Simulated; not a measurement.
Below is a relaxed structure of Sn₅GeTe₆. The cell was found from a structure generator's guess, not taken from experiment.

Level of theory: DFT PBE, scalar-relativistic, plane waves, PAW. Cutoff 420 eV, Γ-centred mesh, Gaussian smearing, no spin polarisation.

```yaml
crystal:
  lattice:
    - [4.49407, 0.00000, 0.00000]
    - [0.00000, 4.49407, 0.00000]
    - [0.00000, 0.00000, 19.02495]
  atoms:
    - { symbol: Sn, position: [0.00000, 0.00000, 0.66883] }
    - { symbol: Sn, position: [0.50000, 0.50000, 0.83621] }
    - { symbol: Sn, position: [0.50000, 0.50000, 0.16379] }
    - { symbol: Sn, position: [0.00000, 0.00000, 0.33117] }
    - { symbol: Sn, position: [0.50000, 0.50000, 0.50000] }
    - { symbol: Ge, position: [0.00000, 0.00000, 0.00000] }
    - { symbol: Te, position: [0.00000, 0.00000, 0.84036] }
    - { symbol: Te, position: [0.50000, 0.50000, 0.00000] }
    - { symbol: Te, position: [0.00000, 0.00000, 0.15964] }
    - { symbol: Te, position: [0.50000, 0.50000, 0.33265] }
    - { symbol: Te, position: [0.00000, 0.00000, 0.50000] }
    - { symbol: Te, position: [0.50000, 0.50000, 0.66735] }
```

Energies over the elements count from the elements' standard structures at the same level, with no fitted energy shifts. The references include grey tin.

(1) Find its symmetry and describe it.

(2) What is its formation energy per atom?

(3) Is it a metal?

Results:

(1) P4/mmm (No. 123), with Sn and Ge ordered on rock salt sites. Conventional cell: a = 4.494 Å, c = 19.025 Å. Sn on a site of symmetry 4mm is surrounded by 6 Te at 3.18–3.26 Å; Sn on a second site of symmetry 4mm is surrounded by 6 Te at 3.12–3.21 Å; Ge has 6 Te at 3.04–3.18 Å; Te on a site of symmetry 4mm is surrounded by 1 Ge at 3.04 Å and 5 Sn at 3.18–3.26 Å; 4 more sites not described.

(2) −0.24 eV/atom. Whether it is stable depends on the other phases of the system, which aren't compared here.

(3) There is no gap on the 8×8×2 mesh, but valence and conduction bands meet within 0.015 eV, so at this level it has a zero gap rather than a metal's Fermi surface.

The last run used an 8×8×2 mesh (in the run's order of axes) for its 12-atom cell and Gaussian smearing of 0.10 eV. These runs have no spin–orbit coupling, which can matter for Te. The zero gap may come from the functional, which often closes small gaps, or the cell may be a true semimetal. The reference form of Te is held partly by dispersion forces, which this level lacks. A later test with randomly moved atoms led to a structure 8 meV/atom lower, so this end is a saddle point or a shallow minimum.

Wall-clock times with 12 atoms in the input, where recorded: PBE single point, 2.7 s; PBE cell relaxation (2 runs), 22 to 37 s each. They ran on 4 threads of Intel Xeon 6975P-C (Granite Rapids). Launch command: `dft run input.yaml --threads 4 --pin off --max-ram 8192MiB --backend cpu --events-out ev --progress --plain --runs-dir out`. Each time covers all that its run computed. The hosts were shared, so the times are rough. The program was a development build.
